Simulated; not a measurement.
**LaP: reading a single point**

```yaml
crystal:
  lattice:
    - [-2.96283, -0.02747, 2.91052]
    - [3.04640, 0.06654, 2.99409]
    - [0.09401, 5.73599, 0.03908]
  atoms:
    - { symbol: La, position: [0.02185, 0.98219, 0.98695] }
    - { symbol: La, position: [0.50165, 0.49406, 0.52839] }
    - { symbol: P, position: [0.99043, 0.04068, 0.44788] }
    - { symbol: P, position: [0.47563, 0.50484, 0.98180] }
```

Level: PBE, no spin polarisation; 420 eV; 4×4×3 (shifted by 0, 0.5, 0 steps) mesh; fermi-dirac occupations (width 0.1 eV); the program, fixed geometry.

Band edges: Within 0.7 eV of the edges, the states project mainly on P p (64 %) and La d (22 %) below the gap and on La d (62 %), P p (17 %) and La f (16 %) above it.
Charges: Bader charges in e: La +1.53, P -1.53. In the mean La gives up most and P takes most.
Electronic structure: The gap on the k mesh is 0.52 eV; the mesh may miss the band edges, so the true gap of this level can be smaller.
Formation energy: -1.37 eV an atom against the elements' usual phases (free molecules for gases, crystals otherwise, with no correction for O₂ or N₂), so it is bound against them; other compounds may still compete. Relaxing would lower it.
Forces: The largest is on La2: 2.89 eV/Å, components (0.14, -2.87, 0.36). It makes 171° with the line to a nearest neighbour, P4 at 2.61 Å, pointing away from it.
Stress: The pressure is 9.6 GPa (compression positive), so with the atoms held at these fractions the cell would first expand; the forces are large, so a full relaxation may end otherwise. The principal stresses 4.8, 6.8, 17.3 GPa differ, so its shape would change too.

Origin: a strained cell with displaced atoms, so it need not be a known compound. Caveats: an odd or shifted mesh can miss the band edges, so this level's true gap may be smaller; atoms or cell far from equilibrium; f levels without a U or exact exchange are poorly placed.

Timing: the run behind this (4 atoms in its input) took 31 s (wall time) on 2 threads (processor not recorded). The program was a development build.
